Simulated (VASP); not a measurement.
# BaO in VASP: one cell, several levels of theory

BaO (rocksalt), under -0.5 % biaxial strain in x and y, z held is computed at one geometry. Runs: PBE, r2SCAN.

The runs shown are made with VASP 6.6.1. PAW datasets, plane waves. Spin-unpolarised throughout; all numbers are computed.

## Step 1: The system as given

The cell comes from an earlier relaxation with r2SCAN in another program, then strained, with the atoms relaxed again.

Space group I4/mmm (No. 139), tetragonal; conventional cell a = 3.902 Å, c = 5.544 Å, 21.10 Å³ an atom. Ba has 6 O at 2.76–2.77 Å; O has 6 Ba at 2.76–2.77 Å.

Structure file:

```
CELL_PARAMETERS angstrom
0.00000 2.75891 2.77194
2.75891 0.00000 2.77194
2.75891 2.75891 0.00000
ATOMIC_POSITIONS crystal
Ba 0.00000 0.00000 0.00000
O 0.50000 0.50000 0.50000
```

## Step 2: PBE at this geometry

Contents of INCAR:

```
ENCUT = 520.000000
SIGMA = 0.020000
EDIFF = 1.00e-07
GGA = PE
PREC = Accurate
IBRION = -1
ISIF = 2
ISMEAR = -1
NBANDS = 15
NELM = 120
NSW = 0
LASPH = .TRUE.
LCHARG = .FALSE.
LWAVE = .FALSE.
LREAL = .FALSE.
```

Contents of KPOINTS:

```
KPOINTS created by Atomic Simulation Environment
0
Gamma
8 8 8
0 0 0
```

Contents of KPOINTS_OPT:

```
special points
6
Reciprocal
0.0000000000 0.0000000000 0.0000000000 1
0.5000000000 0.0000000000 0.5000000000 1
0.6250000000 0.2500000000 0.6250000000 1
0.3750000000 0.3750000000 0.7500000000 1
0.5000000000 0.5000000000 0.5000000000 1
0.5000000000 0.2500000000 0.7500000000 1
```

Contents of POSCAR:

```
Ba O
 1.0000000000000000
     0.0000000000000000    2.7589145524999998    2.7719426830999998
     2.7589145524999998    0.0000000000000000    2.7719426830999998
     2.7589145524999998    2.7589145524999998    0.0000000000000000
 Ba  O
   1   1
Cartesian
  0.0000000000000000  0.0000000000000000  0.0000000000000000
  2.7589145524999998  2.7589145524999998  2.7719426830999998
```

Potentials: the recommended PBE PAW datasets, 16 valence electrons in the neutral cell.

Started as:

```console
$ mpirun -np 1 vasp_std
```

Standard output, without the iteration lines:

```text
POSCAR found type information on POSCAR BaO
 POSCAR found :  2 types and       2 ions
 LDA part: xc-table for (Slater+PW92), standard interpolation
 POSCAR, INCAR and KPOINTS ok, starting setup
 FFT: planning ... GRIDC
 FFT: planning ... GRID_SOFT
 FFT: planning ... GRID
 WAVECAR not read
 entering main loop
 Start KPOINTS_OPT (optional k-point list driver)
k-point batch [1-6\6]
```

OSZICAR:

```text
N       E                     dE             d eps       ncg     rms          rms(c)
DAV:   1     0.785228848198E+02    0.78523E+02   -0.78110E+03  1770   0.982E+02
DAV:   2    -0.107398460795E+02   -0.89263E+02   -0.78739E+02  2536   0.202E+02
DAV:   3    -0.143661061543E+02   -0.36263E+01   -0.36025E+01  2200   0.409E+01
DAV:   4    -0.144076980595E+02   -0.41592E-01   -0.41577E-01  2183   0.446E+00
DAV:   5    -0.144085397890E+02   -0.84173E-03   -0.84173E-03  2170   0.545E-01    0.960E+00
DAV:   6    -0.120373677289E+02    0.23712E+01   -0.87270E+00  1882   0.220E+01    0.627E+00
DAV:   7    -0.118096187033E+02    0.22775E+00   -0.63077E-01  2016   0.625E+00    0.224E+00
DAV:   8    -0.117853936189E+02    0.24225E-01   -0.10098E-01  2211   0.320E+00    0.534E-01
DAV:   9    -0.117850706887E+02    0.32293E-03   -0.95455E-03  2029   0.921E-01    0.161E-01
DAV:  10    -0.117863081596E+02   -0.12375E-02   -0.26015E-03  1875   0.399E-01    0.480E-02
DAV:  11    -0.117862861336E+02    0.22026E-04   -0.16054E-04  2253   0.107E-01    0.254E-02
DAV:  12    -0.117862936833E+02   -0.75497E-05   -0.21997E-05  1924   0.409E-02    0.396E-03
DAV:  13    -0.117862931848E+02    0.49851E-06   -0.13641E-06  2295   0.104E-02    0.162E-03
DAV:  14    -0.117862934149E+02   -0.23013E-06   -0.57969E-07  1938   0.614E-03    0.116E-03
DAV:  15    -0.117862934013E+02    0.13631E-07   -0.66433E-08  1366   0.197E-03
   1 F= -.11786293E+02 E0= -.11786293E+02  d E =-.256185E-12
       N       E                     dE             ncg
DAV:   1     0.436385707151E+03   -0.32796E+04      180
DAV:   2    -0.692975813018E+02   -0.50568E+03      236
DAV:   3    -0.912287427159E+02   -0.21931E+02      260
DAV:   4    -0.914576667986E+02   -0.22892E+00      202
DAV:   5    -0.914593720362E+02   -0.17052E-02      258
DAV:   6    -0.914593950725E+02   -0.23036E-04      195
DAV:   7    -0.914593954643E+02   -0.39182E-06      226
DAV:   8    -0.914593954728E+02   -0.85005E-08      132
```

The lines after F= are the extra pass for the points of KPOINTS_OPT, at fixed density; their E is not a total energy.

Parts of OUTCAR:

```text
k-points           NKPTS =     59   k-points in BZ     NKDIM =     59   number of bands    NBANDS=     15

   NELECT =      16.0000    total number of electrons

   dimension x,y,z NGX =    30 NGY =   30 NGZ =   30
   dimension x,y,z NGXF=    60 NGYF=   60 NGZF=   60

  energy-cutoff  :      520.00
  volume of cell :       42.20
      direct lattice vectors                 reciprocal lattice vectors
     0.000000000  2.758914552  2.771942683    -0.181230694  0.181230694  0.180378910
     2.758914552  0.000000000  2.771942683     0.181230694 -0.181230694  0.180378910
     2.758914552  2.758914552  0.000000000     0.181230694  0.181230694 -0.180378910

 k-points in reciprocal lattice and weights: KPOINTS created by Atomic Simulation Env
   0.00000000  0.00000000  0.00000000       0.002
   0.12500000 -0.00000000  0.00000000       0.016
   0.25000000 -0.00000000  0.00000000       0.016
   0.37500000 -0.00000000  0.00000000       0.016
   0.50000000 -0.00000000  0.00000000       0.008
   0.12500000  0.12500000  0.00000000       0.004
   0.25000000  0.12500000  0.00000000       0.016
   0.37500000  0.12500000  0.00000000       0.016
[... 51 more k-points ...]

 E-fermi :   2.4087

 k-point     1 :       0.0000    0.0000    0.0000
  band No.  band energies     occupation
      1     -23.9893      2.00000
      2     -13.1131      2.00000
      3      -8.4886      2.00000
      4      -8.4866      2.00000
      5      -8.4866      2.00000
      6       1.5496      2.00000
      7       1.5726      2.00000
      8       1.5726      2.00000
      9       5.4965      0.00000
     10       6.5801      0.00000
     11       6.6140      0.00000
     12       6.6140      0.00000
     13       8.8524      0.00000
     14       8.9198      0.00000
     15      11.9034      0.00000

 k-point     2 :       0.1250   -0.0000    0.0000
  band No.  band energies     occupation
      1     -23.9522      2.00000
      2     -13.2216      2.00000
      3      -8.5241      2.00000
      4      -8.5070      2.00000
      5      -8.5041      2.00000
      6       1.2273      2.00000
      7       1.3567      2.00000
      8       1.3685      2.00000
      9       6.1288      0.00000
     10       6.4929      0.00000
     11       6.8851      0.00000
     12       6.9043      0.00000
     13       9.2547      0.00000
     14       9.3238      0.00000
     15      12.8649      0.00000

 k-point     3 :       0.2500   -0.0000    0.0000
  band No.  band energies     occupation
      1     -23.8603      2.00000
      2     -13.4844      2.00000
      3      -8.6060      2.00000
      4      -8.5524      2.00000
      5      -8.5454      2.00000
      6       0.5966      2.00000
      7       0.9277      2.00000
      8       0.9340      2.00000
      9       6.3857      0.00000
     10       7.6772      0.00000
     11       7.6902      0.00000
     12       7.7415      0.00000
     13      10.2532      0.00000
     14      10.3230      0.00000
     15      14.9429      0.00000

 k-point     4 :       0.3750   -0.0000    0.0000
  band No.  band energies     occupation
      1     -23.7650      2.00000
      2     -13.7482      2.00000
      3      -8.6797      2.00000
      4      -8.5963      2.00000
      5      -8.5853      2.00000
      6       0.0896      2.00000
      7       0.5575      2.00000
      8       0.5585      2.00000
      9       6.6618      0.00000
     10       8.6336      0.00000
     11       8.6435      0.00000
     12       9.3848      0.00000
     13      11.5174      0.00000
     14      11.5768      0.00000
     15      15.8357      0.00000

 k-point     5 :       0.5000   -0.0000    0.0000
  band No.  band energies     occupation
      1     -23.7244      2.00000
      2     -13.8578      2.00000
      3      -8.7081      2.00000
      4      -8.6141      2.00000
      5      -8.6015      2.00000
      6      -0.0991      2.00000
      7       0.4159      2.00000
      8       0.4170      2.00000
      9       6.8577      0.00000
     10       9.0920      0.00000
     11       9.1043      0.00000
     12      10.1464      0.00000
     13      12.4447      0.00000
     14      12.4886      0.00000
     15      15.4100      0.00000

 k-point     6 :       0.1250    0.1250    0.0000
  band No.  band energies     occupation
      1     -23.9407      2.00000
      2     -13.2354      2.00000
      3      -8.5773      2.00000
      4      -8.5773      2.00000
      5      -8.4626      2.00000
      6       0.8791      2.00000
      7       1.5500      2.00000
      8       1.5500      2.00000
      9       5.9362      0.00000
     10       6.1904      0.00000
     11       7.2461      0.00000
     12       7.2461      0.00000
     13       9.1342      0.00000
     14       9.6326      0.00000
     15      13.1238      0.00000

 k-point     7 :       0.2500    0.1250    0.0000
  band No.  band energies     occupation
      1     -23.8682      2.00000
      2     -13.4038      2.00000
      3      -8.6699      2.00000
      4      -8.6571      2.00000
      5      -8.5488      2.00000
      6       0.5223      2.00000
      7       1.2789      2.00000
      8       1.3557      2.00000
      9       5.7021      0.00000
     10       7.0739      0.00000
     11       7.9865      0.00000
     12       8.0380      0.00000
     13       9.7519      0.00000
     14      10.4376      0.00000
     15      14.8128      0.00000

 k-point     8 :       0.3750    0.1250    0.0000
  band No.  band energies     occupation
      1     -23.7744      2.00000
      2     -13.6319      2.00000
      3      -8.7530      2.00000
      4      -8.6991      2.00000
      5      -8.6975      2.00000
      6       0.3434      2.00000
      7       0.7904      2.00000
      8       0.9568      2.00000
      9       6.0754      0.00000
     10       7.9568      0.00000
     11       8.9215      0.00000
     12       9.2179      0.00000
     13      11.0393      0.00000
     14      11.3829      0.00000
     15      16.0180      0.00000

 k-point     9 :       0.5000    0.1250    0.0000
  band No.  band energies     occupation
      1     -23.7149      2.00000
      2     -13.7822      2.00000
      3      -8.8812      2.00000
      4      -8.7260      2.00000
      5      -8.6763      2.00000
      6       0.2041      2.00000
      7       0.6115      2.00000
      8       0.6193      2.00000
      9       6.7219      0.00000
     10       8.2133      0.00000
     11       9.3319      0.00000
     12      10.2494      0.00000
     13      12.2609      0.00000
     14      12.5286      0.00000
     15      14.9221      0.00000

 k-point    10 :      -0.3750    0.1250    0.0000
  band No.  band energies     occupation
      1     -23.7274      2.00000
      2     -13.7632      2.00000
      3      -8.9343      2.00000
      4      -8.6689      2.00000
      5      -8.6053      2.00000
      6       0.1266      2.00000
      7       0.4780      2.00000
      8       0.8771      2.00000
      9       6.7726      0.00000
     10       8.2554      0.00000
     11       8.8521      0.00000
     12       9.8764      0.00000
     13      11.9050      0.00000
     14      12.6776      0.00000
     15      14.8073      0.00000

 k-point    11 :      -0.2500    0.1250    0.0000
  band No.  band energies     occupation
      1     -23.8039      2.00000
      2     -13.5895      2.00000
      3      -8.8554      2.00000
      4      -8.5842      2.00000
      5      -8.5247      2.00000
      6       0.3215      2.00000
      7       0.6099      2.00000
      8       1.2591      2.00000
      9       6.3432      0.00000
     10       7.7896      0.00000
     11       7.8801      0.00000
     12       8.8200      0.00000
     13      11.0436      0.00000
     14      11.0525      0.00000
     15      15.9418      0.00000

 k-point    12 :      -0.1250    0.1250    0.0000
  band No.  band energies     occupation
      1     -23.8966      2.00000
      2     -13.3669      2.00000
      3      -8.6813      2.00000
      4      -8.5202      2.00000
      5      -8.4821      2.00000
      6       0.7523      2.00000
      7       0.9629      2.00000
      8       1.4844      2.00000
      9       6.2221      0.00000
     10       6.7901      0.00000
     11       7.1301      0.00000
     12       7.8189      0.00000
     13       9.7067      0.00000
     14      10.1017      0.00000
     15      14.1793      0.00000

[... the tables of k-points 13 to 59 left out ...]

  Total        0.9969234      0.9969234      0.8664850      0.0000000      0.0000000      0.0000000
  in kB       37.8513737     37.8513737     32.8988647      0.0000000      0.0000000      0.0000000
  external PRESSURE =      36.2005374 kB  Pullay stress =       0.0000000 kB

 POSITION                                       TOTAL-FORCE (eV/Angst)
 -----------------------------------------------------------------------------------
      0.00000      0.00000      0.00000        -0.000000     -0.000000     -0.000000
      2.75891      2.75891      2.77194         0.000000      0.000000      0.000000
 -----------------------------------------------------------------------------------
    total drift:                                0.000000      0.000000      0.000000

  FREE ENERGIE OF THE ION-ELECTRON SYSTEM (eV)
  ---------------------------------------------------
  free  energy   TOTEN  =       -11.7862934013 eV

  energy  without entropy=      -11.7862934013  energy(sigma->0) =      -11.78629340
```

Wall time 18 s (1 MPI rank of Intel Xeon 6975P-C, shared host); peak memory 0.21 GiB.

The levels at the points of KPOINTS_OPT are read from vasprun.xml.

Band energies at the special points (eV, zero at the top of v, the last band that the electrons fill by count):

| point | v−1 | v | c | c+1 |
| --- | --- | --- | --- | --- |
| Γ | -0.36 | -0.36 | 3.56 | 4.64 |
| X | -0.17 | 0.00 | 1.94 | 5.99 |
| U | -0.77 | -0.15 | 3.39 | 6.56 |
| K | -0.77 | -0.18 | 3.41 | 6.57 |
| L | -1.52 | -1.52 | 4.92 | 7.16 |
| W | -0.24 | -0.21 | 4.60 | 4.61 |

Gap with PBE: 1.94 eV, direct (X). Pressure: 3.62 GPa; the forces vanish within 0.01 eV/Å.

(Part 1 of 2 ends here.)
